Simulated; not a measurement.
MgSe (h-MgO type) (r2SCAN geometry), in the program:

```yaml
crystal:
  lattice:
    - [4.50291, 0.00000, 0.00000]
    - [-2.25146, 3.89964, 0.00000]
    - [0.00000, 0.00000, 5.59837]
  atoms:
    - { symbol: Mg, position: [0.33333, 0.66667, 0.25000] }
    - { symbol: Mg, position: [0.66667, 0.33333, 0.75000] }
    - { symbol: Se, position: [0.66667, 0.33333, 0.25000] }
    - { symbol: Se, position: [0.33333, 0.66667, 0.75000] }
```

G0W0@PBE with 369 empty bands, a screening cutoff of 140 eV and a 6×6×2 mesh (PAW, contour deformation) gives 3.320 eV over the mesh points, from a PBE gap of 2.035 eV; it sums over 395 bands with 377 plane waves in the screening and a wave cutoff of 420 eV. G0W0 here is at a finite number of bands, screening cutoff and k mesh, not at the basis limit. No spin polarisation. The prototype was imposed, so other structures may be more stable.

Problem. Estimate the gap with starting point HSE06.

Solution. 3.781 eV (+0.461 eV), from a Kohn-Sham gap of 2.917 eV.

Problem. Estimate the gap with frequency model Godby-Needs pole.

Solution. 3.310 eV (-0.010 eV), from a Kohn-Sham gap of 2.035 eV.

Spin-orbit coupling is left out.

Time and hardware: 3 timed runs behind this (inputs of 4 atoms) needed 6.8 to 13 min of wall time each, on 2 threads of Arm Neoverse V1. Launch command: `dft run input.yaml --threads 2 --pin off --max-ram 3686MiB --backend cpu --events-out ev --progress --plain --runs-dir out`. The hosts were shared with other jobs. The program was a development build.
